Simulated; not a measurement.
Structure relaxation of NiBTe3

The calculation used DFT r2SCAN, scalar-relativistic, plane waves, PAW. Cutoff 500 eV, Γ-centred k mesh, Gaussian smearing, no spin polarisation in the final step.

NiBTe3 was placed on the cubic perovskite structure type (Pm-3m, No. 221), with B in place of Sr, Ni in place of Ti, Te in place of O, at a guessed volume.

```yaml
crystal:
  lattice:
    - [4.77545, 0.00000, 0.00000]
    - [0.00000, 4.77545, 0.00000]
    - [0.00000, 0.00000, 4.77545]
  atoms:
    - { symbol: Ni, position: [0.50000, 0.50000, 0.50000] }
    - { symbol: B, position: [0.00000, 0.00000, 0.00000] }
    - { symbol: Te, position: [0.00000, 0.50000, 0.50000] }
    - { symbol: Te, position: [0.50000, 0.00000, 0.50000] }
    - { symbol: Te, position: [0.50000, 0.50000, 0.00000] }
```

Cell and atoms relax at zero pressure; the relaxation can't lower the symmetry of the start. After a coarse first stage the cell is made exact in the group found at 0.06 Å.

The zero of energy is the elements' standard structures at the same level; no fitted shifts are applied.

Describe the relaxed structure.

It keeps Pm-3m (No. 221). The result still has the cubic perovskite structure. Conventional cell: a = 5.045 Å. Ni is coordinated by 6 Te at 2.52 Å; B has 12 Te at 3.57 Å; Te has 2 Ni at 2.52 Å.

Space group Pm-3m (No. 221). a = 5.045 Å, b = 5.045 Å, c = 5.045 Å, α = 90.00°, β = 90.00°, γ = 90.00°
```
atom site symmetry x y z
  Ni    1b m-3m  0.5000  0.5000  0.5000
   B    1a m-3m  0.0000  0.0000  0.0000
  Te    3c    4/mm.m  0.0000  0.5000  0.5000
```

What are its volume, energy, density and gap?

The volume per atom is 25.68 Å³, the density is 5.85 g/cm³ and the energy over the elements is 1.20 eV/atom. The gap on the 8×8×8 mesh is 0 eV (a metal).

The final run used a 8×8×8 mesh on its 5-atom cell and 0.10 eV smearing. For metals, differences of a few meV/atom aren't resolved. Spin–orbit coupling is left out. A structure relaxed within its symmetry needn't be a true minimum.

Cost: 3 runs of about 3.7 core-minutes in all, on Arm Neoverse V2 (shared hosts).